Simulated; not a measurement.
# YbPd2P2 (I4/mmm): equation of state

The task here is to estimate one member of a computed series from the others.

Program: an electronic-structure code. Level of theory: DFT PBEsol, scalar-relativistic, plane waves, PAW. These are calculated values, not measurements.

## The system as given

Symmetry: I4/mmm, No. 139, tetragonal system. Conventional cell: a = 4.054 Å, b = 4.054 Å, c = 9.714 Å, α = 90.00°, β = 90.00°, γ = 90.00°. Yb (site symmetry 4/mmm) is surrounded by 8 P at 3.06 Å and 8 Pd at 3.16 Å. P (site symmetry 4mm) is surrounded by 1 P at 2.17 Å and 4 Pd at 2.43 Å and 4 Yb at 3.06 Å. Pd (site symmetry -4m2) is surrounded by 4 P at 2.43 Å.

Coordinates:

```
Yb P Pd
1.0
    -2.02683    2.02683    4.85678
     2.02683   -2.02683    4.85678
     2.02683    2.02683   -4.85678
Yb P Pd
1 2 2
Direct
  0.00000 0.00000 0.00000
  0.38843 0.38843 0.00000
  0.61157 0.61157 0.00000
  0.75000 0.25000 0.50000
  0.25000 0.75000 0.50000
```

An earlier run at PBEsol left this cell at 15.961 Å³/atom and 0.01 GPa (14×14×14 mesh).

Volume factors to run: 0.980, 1.020, 0.960, 1.040.

Set-up of the first run:

input.yaml reads:

```yaml
crystal:
  lattice:
    - [-2.0132262254, 2.0132262254, 4.8241832104]
    - [2.0132262254, -2.0132262254, 4.8241832104]
    - [2.0132262254, 2.0132262254, -4.8241832104]
  atoms:
    - { symbol: Yb, position: [0.0, 0.0, 0.0] }
    - { symbol: P, position: [0.3884330306, 0.3884330306, 0.0] }
    - { symbol: P, position: [0.6115669694, 0.6115669694, 0.0] }
    - { symbol: Pd, position: [0.75, 0.25, 0.5] }
    - { symbol: Pd, position: [0.25, 0.75, 0.5] }
basis:
  ecutwfc: 420
  ecutrho_ratio: 4
kpoints:
  mp_grid: { grid: [14, 14, 14] }
hamiltonian:
  xc: pbesol
scf:
  occupations: { method: gaussian, width: 0.05 }
output:
  forces: true
  stress: true
  eigenvalues: true
relax:
  f_tol: 0.01
  max_steps: 40
  cell: { stress_tol: 0.1, fix: [volume] }
```

On the command line:

```sh
> dft run input.yaml --threads 2 --pin off --max-ram 5120MiB --backend cpu --events-out ev --progress --plain --runs-dir out
```

Steps of the session up to this table: Scaling the volume by 0.980; At 1.020 of the relaxed volume; At 0.960 of the relaxed volume; Volume × 1.040.

One of the session's tables, all rows but one given; the rest of the session is left out.

It belongs to the step «Energy and pressure against volume». 

| volume (Å³/atom) | energy (meV/atom) | pressure (GPa) |
| --- | --- | --- |
| 15.323 | 11.55 | 6.04 |
| 15.642 | 2.79 | 2.84 |
| 15.961 | 0.00 | 0.01 |
| 16.281 | ? | ? |
| 16.600 | 9.90 | -4.79 |

Estimate the missing values for volume (Å³/atom) = 16.281.

Worked estimate for «energy (meV/atom)». A straight line through the neighbours (15.961, 0.00) and (16.600, 9.90) gives 0.00 + (9.90 − 0.00) × (16.281 − 15.961) / (16.600 − 15.961) = 4.96; a parabola fitted to 3 rows on both sides gives 2.37.

**Answer.** energy (meV/atom): 2.56; pressure (GPa): -2.53. In «energy (meV/atom)» the line misses by +2.40 and the parabola by -0.19.

Wall times with 5 atoms in the input, where recorded: PBEsol fixed-volume relaxation (4 runs), 2.4 to 3.1 min each; PBEsol single point, 4.2 min. They ran on 2 threads of Intel Xeon at 2.5 GHz (Skylake/Cascade Lake). The times give a sense of scale, and aren't a controlled comparison. The hosts were shared, so the times are rough. The program was a development build.
